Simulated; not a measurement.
# Notes on LaAg

```
CELL_PARAMETERS angstrom
3.63199 -0.00654 -0.00547
-0.00654 3.63255 -0.00278
-0.00547 -0.00278 3.64960
ATOMIC_POSITIONS crystal
Ag 0.10879 0.05361 0.04060
La 0.45130 0.53386 0.48737
```

Level: PBE, no spin polarisation; 420 eV; 5×5×5 Γ-centred mesh; gaussian occupations (width 0.0356 eV); the program, fixed geometry.

Is the cell too large or too small?

The pressure is 18.3 GPa (compression positive), so with the atoms held at these fractions the cell would first expand; the forces are large, so a full relaxation may end otherwise. The principal stresses 11.9, 20.3, 22.6 GPa differ, so its shape would change too.

Describe some of the short contacts.

Ag–La at 2.69 Å: least valence density 0.41 e/Å³ and ELF 0.22 there. Both are smooth PAW fields, read partly inside the augmentation spheres.

What happens at the Fermi level?

It is a metal, with about 1.7 states/eV a cell as the mean within 0.25 eV of the Fermi level, mostly La d (71 %).

Give the Bader charges.

Bader charges in e: La +1.10, Ag -1.10. In the mean La gives up most and Ag takes most.

Where is the largest force?

The largest is on Ag1 (and as large on other atoms): 2.50 eV/Å, components (-2.14, -0.49, -1.21). It makes 144° with the line to a nearest neighbour, La2 at 2.69 Å, pointing away from it.

Origin: a cell with some sites substituted, so it need not be a known compound. Caveats: the k mesh is coarse if the cell is a metal; atoms or cell far from equilibrium; f levels without a U or exact exchange are poorly placed.

The run behind this (2 atoms in its input) took 17 s of wall time on 2 threads (processor not recorded). The command was `dft run input.yaml --threads 2 --pin off --max-ram 2560MiB --backend cpu --events-out ev --progress --plain --runs-dir out`. The program was a development build.
